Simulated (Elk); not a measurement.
**A metal with nuclear charge 13.48 (Al–Si)**

The nuclei carry fractional charges, and the cell as many electrons: an alchemical model of alloying.

Elk 11.2.3 (with local patches), all-electron APW+lo, PBE, scalar-relativistic bands, R·Kmax = 7.5, lmax = 8, energies extrapolated to zero smearing, Fermi–Dirac smearing of 0.082 eV, spheres of 2.48 bohr, meshes bcc 17×17×17, fcc 16×16×16, hcp 15×15×9; all structures at 16.25 Å³/atom, hcp at c/a = 1.62. For eight real non-magnetic metals such differences agreed with a second LAPW code within 2 meV/atom on the same meshes, but the meshes themselves leave up to 10 meV/atom. N(EF) comes from the interpolated density of states. The volume was set, not relaxed.

(1) Which structure is lowest at this volume?

Results:

(1) fcc, 10 meV/atom below hcp:

| structure | E − E(bcc, no spin) (meV/atom) | N(EF), interpolated DOS (states/eV/atom) |
| --- | --- | --- |
| bcc | 0.0 | 0.45 |
| fcc | -54.9 | 0.43 |
| hcp | -44.5 | 0.44 |

Run times: 3 timed runs behind this took 7.8 to 17 s of wall time each, on one thread of Arm Neoverse V1. Launch command: `OMP_NUM_THREADS=1 elk`. The hosts were shared, so the times are rough.
